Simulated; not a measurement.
**Si₃Te₂: from a trial structure to a relaxed crystal**

These are results of DFT PBE, scalar-relativistic, plane waves, PAW, not measurements. Cutoff 420 eV, Γ-centred k mesh, Gaussian smearing, no spin polarisation in the final step.

The start puts Si₃Te₂ on the sites of a reported Ga3Ni2 cell (P-3m1, No. 164), with Te in place of Ni, Si in place of Ga, at a guessed volume.

```
CELL_PARAMETERS angstrom
4.66375 0.00000 0.00000
-2.33188 4.03893 0.00000
0.00000 0.00000 5.63105
ATOMIC_POSITIONS crystal
Si 0.00000 0.00000 0.00000
Si 0.33333 0.66667 0.62500
Si 0.66667 0.33333 0.37500
Te 0.33333 0.66667 0.13800
Te 0.66667 0.33333 0.86200
```

Cell and atoms relax at zero pressure; the relaxation can't lower the symmetry of the start. After a coarse first stage the cell is made exact in the group found at 0.06 Å.

Energies over the elements count from the elements' standard structures at the same level, with no empirical corrections.

Q: What does it relax into?

A: It keeps P-3m1 (No. 164), but not the shape of the type it started on. Conventional cell: a = 4.957 Å, c = 5.840 Å. Si on Wyckoff site a (1 atom of the primitive cell) has 6 Si at 3.12 Å and 6 Te at 3.21 Å; around Si on Wyckoff site d (2 atoms of the primitive cell) lie 1 Te at 2.68 Å, 3 Te at 2.87 Å, 3 Si at 3.12 Å and 1 Te at 3.16 Å; Te has 1 Si at 2.68 Å, 3 Si at 2.87 Å and 4 Si at 3.16–3.21 Å.

```cif
data_structure
_symmetry_space_group_name_H-M 'P-3m1'
_symmetry_Int_Tables_number 164
_cell_length_a 4.9565
_cell_length_b 4.9565
_cell_length_c 5.8396
_cell_angle_alpha 90.000
_cell_angle_beta 90.000
_cell_angle_gamma 120.000
_cell_volume 124.24
loop_
_atom_site_label
_atom_site_type_symbol
_atom_site_symmetry_multiplicity
_atom_site_Wyckoff_symbol
_atom_site_fract_x
_atom_site_fract_y
_atom_site_fract_z
_atom_site_occupancy
Si1 Si 1 a 0.00000 0.00000 0.00000 1
Si2 Si 2 d 0.33333 0.66667 0.78844 1
Te1 Te 2 d 0.33333 0.66667 0.24722 1
```

Q: What are its volume, energy, density and gap?

A: The volume per atom is 24.85 Å³, the density is 4.54 g/cm³ and the energy over the elements is 0.60 eV/atom. The gap on the 12×12×6 mesh is 0 eV (a metal).

The final run used a 12×12×6 mesh on its 5-atom cell and 0.10 eV smearing. The k mesh leaves about 4 meV/atom of noise in metals. Spin–orbit coupling is left out. Symmetry constrained the relaxation, so the result can be a saddle point.

Cost: 3 runs of about 3.1 core-minutes in all, on Arm Neoverse V1 (shared hosts).